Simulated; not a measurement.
## Structure search for La2Zr3O

The calculation used an electronic-structure code, DFT PBE, scalar-relativistic, plane waves, PAW. All cells share a 420 eV cutoff and Γ-centred k meshes spaced at most about 0.3 Å⁻¹ (about 0.25 or finer for metals, 2π included). No spin polarisation.

Formation energies are uncorrected and refer to the elements' standard structures at the same level (O₂ as a molecule).

These are static total energies at zero pressure. Larger cells and other orderings weren't all tried, so the list isn't exhaustive.

Invented guesses were relaxed alike, and ends that match in structure were merged. ΔE counts from the first row. Coordination counts La or Zr atoms around O (for each partner element, those within 1.25 times its shortest distance or 1.15 times the sum of covalent radii, where it is the nearest in units of that sum or under 1.3). The ends were matched against large subsets of the Crystallography Open Database and the Materials Project, so a missing match doesn't prove that a structure is unreported.

```json
{"#": "1", "reached from": "Ce2Al3Fe type (R-3m)", "type and space group": "R-3m (No. 166)", "atoms": "6", "Å³/atom": "22.5", "coordination": "O 6", "ΔE (meV/atom)": "0", "gap on mesh (eV)": "0.00", "in databases": "no match"}
{"#": "2", "reached from": "Ce2NiGe3 type (P-6m2)", "type and space group": "P-6m2 (No. 187)", "atoms": "6", "Å³/atom": "24.6", "coordination": "O 9", "ΔE (meV/atom)": "214", "gap on mesh (eV)": "0.00", "in databases": "no match"}
{"#": "3", "reached from": "random cell", "type and space group": "P6/mmm (No. 191)", "atoms": "6", "Å³/atom": "26.7", "coordination": "O 6", "ΔE (meV/atom)": "503", "gap on mesh (eV)": "0.00", "in databases": "no match"}
{"#": "4", "reached from": "YCo3B2 type (P6/mmm)", "type and space group": "P6/mmm (No. 191)", "atoms": "6", "Å³/atom": "26.8", "coordination": "O 6", "ΔE (meV/atom)": "745", "gap on mesh (eV)": "0.00", "in databases": "no match"}
```

The lowest: Space group R-3m (No. 166), trigonal, a = 6.472 Å, c = 11.146 Å. La is surrounded by 1 La at 2.82 Å, 3 Zr at 2.97 Å, 6 Zr at 3.53 Å, 3 O at 3.76 Å and 3 La at 3.84 Å; Zr is surrounded by 2 O at 2.63 Å, 2 La at 2.97 Å, 4 Zr at 3.24 Å and 4 La at 3.53 Å; O has 6 Zr at 2.63 Å. Its energy over the elements is −0.07 eV/atom. Whether it is stable depends on the other phases of the system, which aren't compared here. An observed structure of this formula, if there is one, may be missing.

```xyz
6
Lattice="3.2362 1.8684 3.7153 -3.2362 1.8684 3.7153 0.0000 -3.7369 3.7153" Properties=species:S:1:pos:R:3 pbc="T T T"
La    0.0000    0.0000    6.9852
La    0.0000    0.0000    4.1607
Zr   -1.6181    0.9342    1.8576
Zr    1.6181    0.9342    1.8576
Zr    0.0000   -1.8684    1.8576
O     0.0000    0.0000    0.0000
```

The second: Space group P-6m2 (No. 187), hexagonal, a = 4.516 Å, c = 8.342 Å. La has 9 Zr at 3.31–3.37 Å, 3 O at 3.31 Å, 2 La at 4.08–4.26 Å and 6 La at 4.52 Å; Zr on its first site has 3 Zr at 2.61 Å and 6 La at 3.37 Å; around Zr on its second site lie 3 O at 2.61 Å and 6 La at 3.31 Å; O is surrounded by 3 Zr at 2.61 Å and 6 La at 3.31 Å; 1 more site not described. Counting La or Zr atoms around O, the first has O 6 and the second has O 9. Cells relaxed within their symmetry can be saddle points.

```cif
data_structure
_symmetry_space_group_name_H-M 'P-6m2'
_symmetry_Int_Tables_number 187
_cell_length_a 4.5160
_cell_length_b 4.5160
_cell_length_c 8.3422
_cell_angle_alpha 90.000
_cell_angle_beta 90.000
_cell_angle_gamma 120.000
_cell_volume 147.34
loop_
_atom_site_label
_atom_site_type_symbol
_atom_site_symmetry_multiplicity
_atom_site_Wyckoff_symbol
_atom_site_fract_x
_atom_site_fract_y
_atom_site_fract_z
_atom_site_occupancy
La1 La 2 i 0.66667 0.33333 0.24448 1
Zr1 Zr 1 b 0.00000 0.00000 0.50000 1
Zr2 Zr 1 c 0.33333 0.66667 0.00000 1
Zr3 Zr 1 d 0.33333 0.66667 0.50000 1
O1 O 1 a 0.00000 0.00000 0.00000 1
```

Some candidate types were left out of the draw beforehand, so a known form may be missing.
